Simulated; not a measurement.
A free-standing 1T monolayer of CdF2 at its r2SCAN geometry, run in a plane-wave code at 2 levels of theory. These are computed values for a spin-unpolarised cell that may be hypothetical; none is a measurement.

The LDA input:
```yaml
crystal:
  lattice:
    - [3.50418063, 0.0, 0.0]
    - [-1.752090315, 3.034709445, 0.0]
    - [0.0, 0.0, 28.2548392816]
  atoms:
    - { symbol: Cd, position: [0.0, 0.0, 0.3185295061] }
    - { symbol: F, position: [0.3333333333, 0.6666666667, 0.3531646057] }
    - { symbol: F, position: [0.6666666667, 0.3333333333, 0.2838944065] }
  periodic: [true, true, false]
kpoints:
  mp_grid: { grid: [12, 12, 1] }
  band_path:
    path: [[0.0, 0.0, 0.0], [0.5, 0.0, 0.0], [0.3333333333, 0.3333333333, 0.0]]
    npoints: 1
hamiltonian:
  xc: lda
scf:
  occupations: { method: fixed }
  n_extra_bands: 4
output:
  forces: true
  stress: true
  eigenvalues: true
  write_density: true
  write_potential: true
  elf: true
  volumetric_format: npy
```

Main results, then, where recorded, the levels near the gap in eV from the Fermi energy (columns number the bands from 0), one row a point of the path (Γ, M, K):
```
Crystal: 3 atoms, lattice volume = 300.467 Å³
Symmetry: 12 space group operations
Space group: P-3m1 (ITA 164)
```
```
Basis set: ecut = 420 eV, 5885 PW (Γ)
k-points: 19 of 144
SCF converged after 7 iterations
Free energy (F): -9705.822561 eV
Fermi energy:    -9.016593 eV
--- Forces (eV/Å), atoms counted from 1 ---
  atom   1  Cd      0.00000      0.00000      0.00000
  atom   2  F       0.00000      0.00000    -0.31660
  atom   3  F       0.00000      0.00000      0.31660
--- 2D stress c σ (N/m, compression-positive) ---
       -2.304598       0.000000       0.000000
        0.000000      -2.304598       0.000000
        0.000000       0.000000       0.000000
  P = ½ c Tr σ = -2.3046 N/m
```
```tsv
band_14	band_15	band_16	band_17	band_18	band_19
-1.018	0.000	0.000	3.740	7.171	8.936
-1.219	-0.393	-0.043	7.378	9.181	10.373
-1.723	-0.350	-0.350	7.810	10.798	10.992
```

LDA gives a direct gap of 3.74 eV at Γ.

**Question.** In the first input these blocks are replaced (the band path and keys that only write files left aside):
```yaml
kpoints:
  mp_grid: { grid: [6, 6, 1] }
hamiltonian:
  xc: hse06
```
What comes out?

**Answer.**
```
Basis set: ecut = 420 eV, 5885 PW (Γ)
k-points: 7 of 36
Exchange kernel: α = 0.2500, screened, ω = 0.2079 Å⁻¹, Wigner–Seitz truncation, v(0) = 1046.0607 eV·Å³, q-mesh 6×6×1
hybrid outer 1: dexx = +1.452e-2 eV, tail = 4.21e-5 eV
hybrid outer 2: dexx = +4.388e-7 eV, tail = 3.18e-8 eV, Δε = 3.02e-3 eV, ΔF = 8.46e-3 eV/Å
hybrid outer 3: dexx = +4.400e-10 eV, tail = 9.03e-10 eV, Δε = 1.70e-4 eV, ΔF = 7.20e-5 eV/Å
hybrid SCF converged: 3 outer / 14 inner (+2 warm-up)
Free energy (F): -9875.324760 eV
Fermi energy:    -10.128863 eV
--- Forces (eV/Å), atoms counted from 1 ---
  atom   1  Cd      0.00000      0.00000      0.00000
  atom   2  F       0.00000      0.00000      0.00956
  atom   3  F       0.00000      0.00000    -0.00956
--- 2D stress c σ (N/m, compression-positive) ---
        0.471755       0.000000       0.000000
        0.000000       0.471755       0.000000
        0.000000       0.000000       0.000000
  P = ½ c Tr σ = 0.4718 N/m
```
```tsv
band_14	band_15	band_16	band_17	band_18	band_19
-1.064	0.000	0.000	5.997	9.075	10.148
-1.267	-0.455	-0.020	9.984	11.536	12.504
-1.689	-0.374	-0.374	10.474	13.050	13.410
```
HSE06 gives a direct gap of 6.00 eV at Γ. The mean stress, +0.5 N/m, is small, and the program warns that its thresholds are loose for a hybrid's stress.

The hybrids run on coarser meshes, which limits their stresses and small splittings of levels.

Totals of different functionals can't be compared.

Spin-orbit coupling is left out.

The meshes of the hybrids are coarse, so their gaps aren't converged to the digits shown.

For some runs the program warns that the potential is rough where the density is thin, which bears on empty states near the vacuum.

Timing: 5 timed runs behind this (inputs of 3 atoms) needed 4.2 to 26 s of wall time each (median 11 s), on 2 threads of AMD EPYC 7R13 (Zen 3), plus one NVIDIA H100 GPU for 3 of the runs. Of these: LDA single point, 4.2 s on 2 threads; r2SCAN relaxation, 11 s on one NVIDIA H100 GPU, with 2 threads; HSE06 single point, 26 s on one NVIDIA H100 GPU, with 2 threads. This isn't a like-for-like benchmark. The hosts were shared, so the times are rough. The program was a development build.
